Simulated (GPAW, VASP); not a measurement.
Given: the input of a run of VASP 6.6.1 on CoS. Measurements of this composition are mostly on another form, of space group No. 194.

File INCAR:

```
ALGO = Fast ; EDIFF = 1E-7
ENCUT = 520 ; ISIF = 2
ISMEAR = 0 ; ISPIN = 2
LASPH = True ; LCHARG = False
LDAU = True ; LDAUJ = 0 0
LDAUL = 2 -1 ; LDAUPRINT = 1
LDAUTYPE = 2 ; LDAUU = 6 0
LMAXMIX = 4 ; LORBIT = 11
LREAL = False ; LWAVE = False
MAGMOM = 2 -2 0 0 ; NELM = 100
PREC = Accurate ; SIGMA = 0.05
```

File KPOINTS:

```
k-points
0
Gamma
  4 4 6
```

Contents of POSCAR:

```
CoS
1.0
    3.1097975700      3.1097975700      0.0000000000
   -3.1097975700      3.1097975700      0.0000000000
    0.0000000000      0.0000000000      3.1097975700
Co S
2 2
Direct
    0.0000000000      0.0000000000      0.0000000000
    0.5000000000      0.5000000000      0.0000000000
    0.5000000000      0.0000000000      0.5000000000
    0.0000000000      0.5000000000      0.5000000000
```

Potentials or basis: VASP PAW LDA potentials, release 64 (Co, S).

Run with:

```console
$ cat potpaw_LDA.64/Co/POTCAR potpaw_LDA.64/S/POTCAR > POTCAR
$ mpirun -np 1 vasp_std > vasp.out
```

Set up the same calculation for GPAW 26.7.0 (ASE script). Potentials or basis there: the program's PAW data sets (release 1.2.1) made for this functional, cutoff 600 eV.

As run (cutoffs and basis follow the program's own potentials, and thresholds, step limits or extra output files can differ):

File run.py:

```python
from ase.dft.bandgap import bandgap
from ase.io import read, write
from ase.units import GPa
from gpaw import GPAW, PW

atoms = read('CoS.xyz')
atoms.set_initial_magnetic_moments([2.0, -2.0, 0.0, 0.0])

calc = GPAW(mode=PW(600),
            xc='LDA',
            kpts={'size': (4, 4, 6), 'gamma': True},
            occupations={'name': 'methfessel-paxton', 'order': 0, 'width': 0.05},
            setups={'Co': ':d,6.0'},
            nbands=30,
            convergence={'density': 1e-05, 'energy': 1e-05},
            maxiter=150,
            txt='gpaw.txt')
atoms.calc = calc
energy = atoms.get_potential_energy()
forces = atoms.get_forces()
stress = atoms.get_stress()
calc.write('gs.gpw')
write('result.traj', atoms)
print(f'Energy: {energy:.6f} eV')
print('Forces (eV/A):')
print(forces.round(4))
print('Stress (GPa):', (stress / GPa).round(3))
print('Moments:', calc.get_magnetic_moments().round(3))
print('Fermi level:', round(calc.get_fermi_level(), 4), 'eV')
print(f'Gap: {bandgap(calc)[0]:.4f} eV, direct: {bandgap(calc, direct=True)[0]:.4f} eV')
```

CoS.xyz

```xyz
4
Lattice="3.1097975700 3.1097975700 0.0000000000 -3.1097975700 3.1097975700 0.0000000000 0.0000000000 0.0000000000 3.1097975700" Properties=species:S:1:pos:R:3 pbc="T T T"
Co     0.0000000000      0.0000000000      0.0000000000
Co     0.0000000000      3.1097975700      0.0000000000
S      1.5548987850      1.5548987850      1.5548987850
S     -1.5548987850      1.5548987850      1.5548987850
```

Potentials or basis: the program's PAW data sets (release 1.2.1) made for this functional, pw.

Launch:

```console
$ OMP_NUM_THREADS=1 python run.py
```

Both were run:

|  | VASP | GPAW |
| --- | --- | --- |
| Pressure | -7.4 GPa | -3.9 GPa |
| Net moment | 0.00 μB per cell | 0.00 μB per cell |

The two programs' LDA may be different fits to the electron gas.

The magnetic state is the one that the start led to; the real crystal's order can differ.

The two runs disagree by more than potentials and bases usually give (in gap, levels, pressure or energy); the cause wasn't traced.

How U acts hangs on each program's projectors.

Pressure is positive in compression.

Wall times: LDA+U single point in GPAW, 64 s on one thread of Arm Neoverse V2. Each time covers all that its run computed. The hosts were shared, so the times are rough.
